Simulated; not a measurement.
# What moves the pressure of Eu?

```yaml
crystal:
  lattice:
    - [-2.19206, 2.19206, 2.19206]
    - [2.19206, -2.19206, 2.19206]
    - [2.19206, 2.19206, -2.19206]
  atoms:
    - { symbol: Eu, position: [0.00000, 0.00000, 0.00000] }
```

The cell was built from the bcc type and relaxed in the same program, and has space group Im-3m; it needn't be a known or the stable phase.

Semilocal functionals without a Hubbard term describe localised f shells poorly; where the shell is localised, the real material differs.

Other magnetic orders may lie lower; this is the state that the run reached.

Level of theory: DFT, PBE, all-electron LAPW, scalar-relativistic.

Sampling and basis: a Γ-centred 14×14×14 k mesh, Fermi–Dirac smearing of 0.05 eV, basis error target 1 meV/atom, spin-polarised from start moments Eu 7 μB.

Spin–orbit coupling is off unless a change turns it on.

In this reference run the pressure is 0.1 GPa (positive in compression). Each change below is made alone, on the same k mesh, with fractional coordinates held unless an atom is moved; x, y and z are the Cartesian axes.

(1) Order the changes by the shift of the pressure, most negative first.
A. functional pbesol
B. no relativity
C. spin-orbit coupling on
D. functional r2scan
E. volume scaled by 0.98
F. no spin polarisation

## Answers

(1) F (-4.1 GPa), A (-1.4 GPa), C (-0.2 GPa), E (+0.3 GPa), D (+0.7 GPa), B (+3.0 GPa).

Run times: 7 timed runs behind this took 25 s to 7.9 min of wall time each (median 41 s), on one thread of Arm Neoverse V1 (where recorded). Some hosts were shared with other jobs. The program was a development build.
